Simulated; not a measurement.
## Density of states of LuBi

Space group P6_3/mmc (No. 194). a = 5.297 Å, b = 5.297 Å, c = 6.174 Å, α = 90.00°, β = 90.00°, γ = 120.00°
```tsv
atom	site	symmetry	x	y	z
Lu	2d	-6m2	0.3333	0.6667	0.7500
Bi	2c	-6m2	0.3333	0.6667	0.2500
```

The runs use the primitive cell with vectors (5.297, 0.000, 0.000), (-2.649, 4.588, 0.000), (0.000, 0.000, 6.174) Å, to which the k mesh refers.

It takes space group P6_3/mmc (No. 194, hexagonal). Conventional cell: a = 5.297 Å, b = 5.297 Å, c = 6.174 Å, α = 90.00°, β = 90.00°, γ = 120.00°. Around Lu (site symmetry -6m2) lie 5 Bi at 3.06 to 3.09 Å. Around Bi (site symmetry -6m2) lie 5 Lu at 3.06 to 3.09 Å.

The structure comes from a relaxation in the same program, started in the wurtzite type, and has space group P6_3/mmc. Whether it is a known phase or the ground state wasn't checked. The relaxation left the symmetry of that type.

No spin–orbit coupling, which matters for the heavy atoms here.

Level of theory: DFT, PBE, all-electron LAPW, scalar-relativistic.

The runs use a Γ-centred 9×9×5 k mesh, Fermi–Dirac smearing of 0.05 eV, basis error target 1 meV/atom, no spin polarisation.

(1) Which of the resolved shells contributes most within 0.3 eV of the Fermi level?

(2) Where is the centre of the filled Lu 4f states between -14 eV and the top of the filled states?

(3) Tabulate the density of states.

## Answers

(1) Lu 5d, with 80 % of all states there; Bi 6p follows with 18 %.

(2) -6.00 eV from the Fermi level.

(3) States per eV and cell, averaged over 0.4 eV, from -6.2 to 5.6 eV, with energies (bin centres) from the Fermi level; empty bins are left out. The partial columns, the largest 5 alone, are projections on Löwdin-orthogonalised atomic shells (those that the program's projection atoms carry: the occupied ones and, for some elements, an empty d or f shell; other empty shells have no column), summed over atoms of an element. Weights on diffuse s and p shells depend on that basis and aren't pure angular character.
| E (eV) | total | Lu 4f | Lu 5d | Bi 6p | Lu 6s | Bi 6s |
| --- | --- | --- | --- | --- | --- | --- |
| -6.1 | 70.00 | 69.88 | 0.01 | 0.08 | 0.01 | 0.01 |
| -4.1 | 1.92 | 0.01 | 0.32 | 1.10 | 0.43 | 0.02 |
| -3.7 | 2.90 | 0.01 | 0.46 | 1.74 | 0.58 | 0.05 |
| -3.3 | 2.66 | 0.01 | 0.40 | 1.68 | 0.46 | 0.06 |
| -2.9 | 1.89 | 0.01 | 0.31 | 1.23 | 0.25 | 0.06 |
| -2.5 | 3.23 | 0.01 | 0.57 | 2.43 | 0.12 | 0.03 |
| -2.1 | 6.70 | 0.01 | 1.83 | 4.61 | 0.08 | 0.03 |
| -1.7 | 3.98 | 0.01 | 1.51 | 2.38 | 0.02 | 0.01 |
| -1.3 | 4.89 | 0.01 | 1.95 | 2.83 | 0.04 | 0.01 |
| -0.9 | 1.47 | 0.00 | 0.47 | 0.95 | 0.01 | 0.01 |
| -0.5 | 0.31 | 0.00 | 0.09 | 0.22 | 0.00 | 0.00 |
| -0.1 | 0.08 | 0.00 | 0.04 | 0.03 | 0.00 | 0.00 |
| 0.3 | 0.53 | 0.00 | 0.50 | 0.01 | 0.00 | 0.00 |
| 0.7 | 2.37 | 0.00 | 2.09 | 0.10 | 0.08 | 0.01 |
| 1.1 | 4.82 | 0.00 | 3.84 | 0.16 | 0.47 | 0.07 |
| 1.5 | 4.18 | 0.00 | 2.99 | 0.14 | 0.68 | 0.10 |
| 1.9 | 6.80 | 0.00 | 5.01 | 0.33 | 0.91 | 0.15 |
| 2.3 | 6.15 | 0.00 | 4.84 | 0.34 | 0.38 | 0.18 |
| 2.7 | 7.46 | 0.00 | 5.72 | 0.46 | 0.57 | 0.21 |
| 3.1 | 8.13 | 0.00 | 5.53 | 1.32 | 0.15 | 0.14 |
| 3.5 | 4.64 | 0.00 | 2.35 | 0.95 | 0.23 | 0.08 |
| 3.9 | 4.27 | 0.00 | 2.00 | 0.79 | 0.22 | 0.28 |
| 4.3 | 3.45 | 0.00 | 1.29 | 0.58 | 0.29 | 0.26 |
| 4.7 | 2.56 | 0.00 | 0.65 | 0.44 | 0.39 | 0.14 |
| 5.1 | 2.76 | 0.00 | 0.53 | 0.60 | 0.42 | 0.06 |
| 5.5 | 1.60 | 0.00 | 0.21 | 0.34 | 0.27 | 0.01 |

Timing: the run behind this (4 atoms in its input) took 2.7 min of wall time on one thread of Arm Neoverse V2, with a peak memory of 0.76 GiB. Command: `dft run input.yaml --threads 1 --pin off --max-ram 4096MiB --backend cpu --events-out ev --progress --plain --runs-dir out`. The host was shared, and the program was a development build.
